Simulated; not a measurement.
## Polymorphs of Ge2Sb2Se

Computed with DFT PBE, scalar-relativistic, plane waves, PAW. Settings: cutoff 420 eV, Γ-centred meshes spaced at most about 0.3 Å⁻¹, and about 0.25 Å⁻¹ or finer for metals (2π included), Gaussian smearing. No spin polarisation.

The zero of energy is the elements' standard structures at the same level; no fitted shifts are applied.

Temperature and zero-point effects are left out. The comparison covers the computed candidates alone. The k mesh leaves some 4 meV/atom of noise in the energy of each metallic cell. No dispersion correction is applied, so the spacing and binding between layers, chains or molecules are poorly described (P-6m2), and this can change margins and order among such cells. These runs have no spin–orbit coupling, which can matter for Sb. The zero gap of P-3m1 at 24.8 Å³/atom may come from the functional, which often closes small gaps. The reference form of Se is held partly by dispersion forces, which this level lacks.

Invented guesses were relaxed alike, and ends that match in structure were merged. ΔE counts from the first row. Coordination counts Ge or Sb atoms around Se (for each partner element, those within 1.25 times its shortest distance or 1.15 times the sum of covalent radii, where it is the nearest in units of that sum or under 1.3; the shortest distance is added where it exceeds 1.18 times the sum of covalent radii). The ends were matched against large subsets of the Crystallography Open Database and the Materials Project, so a missing match doesn't prove that a structure is unreported.

| # | reached from | type and space group | atoms | Å³/atom | coordination | ΔE (meV/atom) | gap on mesh (eV) | in databases |
| --- | --- | --- | --- | --- | --- | --- | --- | --- |
| 1 | La2GeI2 type (P-3m1) | P-3m1 (No. 164) | 5 | 24.8 | Se 6 from 2.9 Å | 0 | 0.00 | no match |
| 2 | random cell | P4/mmm (No. 123) | 5 | 28.7 | Se 2 | 66 | 0.00 | no match |
| 3 | random cell | P-3m1 (No. 164) | 5 | 30.4 | Se 2 | 74 | 0.00 | no match |
| 4 | La2CdNi2 type (Cmmm) | Cmmm (No. 65) | 5 | 24.2 | Se 8 from 2.9 Å | 122 | 0.00 | no match |
| 5 | NdSi2Ir2 type (I4/mmm) | I4/mmm (No. 139) | 5 | 26.2 | Se 2 | 138 | 0.00 | no match |
| 6 | random cell | P-6m2 (No. 187) | 5 | 28.8 | Se 3 | 199 | 0.00 | no match |

The lowest: Space group P-3m1 (No. 164), trigonal, a = 4.013 Å, c = 8.899 Å. Ge has 3 Se at 2.86 Å and 3 Sb at 2.89 Å; Sb has 3 Ge at 2.89 Å and 3 Sb at 3.13 Å; Se has 6 Ge at 2.86 Å. Its energy over the elements is +0.10 eV/atom. It can't be a ground state, since the elements alone are lower. An observed structure of this formula, if there is one, may be missing.

```cif
data_structure
_symmetry_space_group_name_H-M 'P-3m1'
_symmetry_Int_Tables_number 164
_cell_length_a 4.0132
_cell_length_b 4.0132
_cell_length_c 8.8986
_cell_angle_alpha 90.000
_cell_angle_beta 90.000
_cell_angle_gamma 120.000
_cell_volume 124.12
loop_
_atom_site_label
_atom_site_type_symbol
_atom_site_symmetry_multiplicity
_atom_site_Wyckoff_symbol
_atom_site_fract_x
_atom_site_fract_y
_atom_site_fract_z
_atom_site_occupancy
Ge1 Ge 2 d 0.33333 0.66667 0.31215 1
Sb1 Sb 2 d 0.33333 0.66667 0.88183 1
Se1 Se 1 b 0.00000 0.00000 0.50000 1
```

The second: Space group P4/mmm (No. 123), tetragonal, a = 4.113 Å, c = 8.467 Å. Ge has 1 Se at 2.43 Å and 4 Sb at 2.94 Å; Sb has 1 Sb at 2.82 Å and 4 Ge at 2.94 Å; Se has 2 Ge at 2.43 Å. Counting Ge or Sb atoms around Se, the first has Se 6 from 2.9 Å and the second has Se 2. The second holds Sb–Sb pairs (shortest 2.82 Å); in the first the shortest Sb–Sb distance is 3.13 Å, near bonding range too. Cells relaxed within their symmetry can be saddle points. Some types were kept out of the candidates beforehand, so the set may lack a known form.
